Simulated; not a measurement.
## Ga₃B₂As₅ and its competing phases

Method: DFT PBE, scalar-relativistic, plane waves, PAW. Settings: cutoff 420 eV, Γ-centred meshes spaced at most about 0.3 Å⁻¹ (2π included), Gaussian smearing. No spin polarisation.

Energies over the elements count from the elements' standard structures at the same level, with no fitted energy shifts.

All energies are static (0 K, no zero-point motion). The reference form of As is held partly by dispersion forces, which this level lacks.

The competitors are the elements and 4 reference phases of this chemical system (from databases or known types: B6As, BAs, Ga3As, GaAs), relaxed at the same level; other known phases may be missing.

The candidate was reached from: Ga and B ordered on zinc blende sites.

```
Ga B As
1.0
    -1.87909    1.87909   13.76281
     1.87909   -1.87909   13.76281
     1.87909    1.87909  -13.76281
Ga B As
3 2 5
Direct
  0.00000 0.00000 0.00000
  0.19476 0.19476 0.00000
  0.80524 0.80524 0.00000
  0.59729 0.59729 0.00000
  0.40271 0.40271 0.00000
  0.55590 0.05591 0.50000
  0.13866 0.63865 0.50000
  0.75000 0.25000 0.50000
  0.36135 0.86135 0.50000
  0.94410 0.44410 0.50000
```

Q: Into what would it decompose?

A: Its formation energy is -0.041 eV/atom. The lowest competing mixture at this composition is this:

| phase | space group | source | share of atoms | ΔE_f (eV/atom) |
| --- | --- | --- | --- | --- |
| As | - | element | 0.1667 | -0.0010 |
| B6As | R-3m (No. 166) | Materials Project | 0.2333 | -0.174 |
| GaAs | F-43m (No. 216) | COD | 0.6000 | -0.352 |

The lowest database cell of As (-0.0010) lies slightly below the reference, hence the non-zero entry.

The mixture lies at -0.252 eV/atom, and the candidate lies 0.21 eV/atom above it. The candidate matches no cell in the subsets of the Crystallography Open Database and the Materials Project at hand. A phase this far over the hull is unlikely to be made.
